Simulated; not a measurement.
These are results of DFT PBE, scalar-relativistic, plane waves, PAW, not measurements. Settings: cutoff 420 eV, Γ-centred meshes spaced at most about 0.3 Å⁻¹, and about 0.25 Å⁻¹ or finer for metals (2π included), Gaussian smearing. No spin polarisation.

Each guess is relaxed in cell and atoms at zero pressure, on a coarse mesh first where it starts far from rest and then on a converged one. The steps can't lower the symmetry of the start, but it can rise. Energies are static (0 K, no zero-point motion).

Two unrelaxed guesses for TaTl6:

A.

```
Ta Tl
1.0
    -4.12451    4.12451    4.12451
     4.12451   -4.12451    4.12451
     4.12451    4.12451   -4.12451
Ta Tl
1 6
Direct
  0.00000 0.00000 0.00000
  0.71067 0.71067 0.00000
  0.28933 0.28933 0.00000
  0.00000 0.28933 0.28933
  0.00000 0.71067 0.71067
  0.71067 0.00000 0.71067
  0.28933 0.00000 0.28933
```

B.

```
Ta Tl
1.0
    -3.96615    3.96615    3.96615
     3.96615   -3.96615    3.96615
     3.96615    3.96615   -3.96615
Ta Tl
1 6
Direct
  0.00000 0.00000 0.00000
  0.50000 0.25000 0.75000
  0.50000 0.75000 0.25000
  0.75000 0.50000 0.25000
  0.25000 0.50000 0.75000
  0.25000 0.75000 0.50000
  0.75000 0.25000 0.50000
```

Problem. Do they relax into the same structure? If not, which is lower?

Solution. No. A ends lower, by 0.83 eV/atom. A: Im-3m at 40.1 Å³/atom → Im-3m at 42.3 Å³/atom; B: Im-3m at 35.7 Å³/atom → Im-3m at 42.6 Å³/atom. Counting all near atoms (those within 1.25 times the shortest distance at each site), the end of A has Ta 6, Tl 2 and the end of B has Ta 24, Tl 4. End of A. Conventional cell: a = 8.396 Å. Ta has 6 Tl at 2.74 Å; Tl has 1 Ta at 2.74 Å and 1 Tl at 2.91 Å. End of B. Conventional cell: a = 8.418 Å. Ta is surrounded by 24 Tl at 4.71 Å (long against the sum of covalent radii); Tl has 4 Tl at 2.98 Å, 2 Tl at 4.21 Å and 4 Ta at 4.71 Å.

Ends held by symmetry can be saddle points. Even the lowest of the cells shown lies +0.59 eV/atom against the elements. These runs have no spin–orbit coupling, which can matter for Ta and Tl. Some candidate types were left out of the draw beforehand, so a known form may be missing.
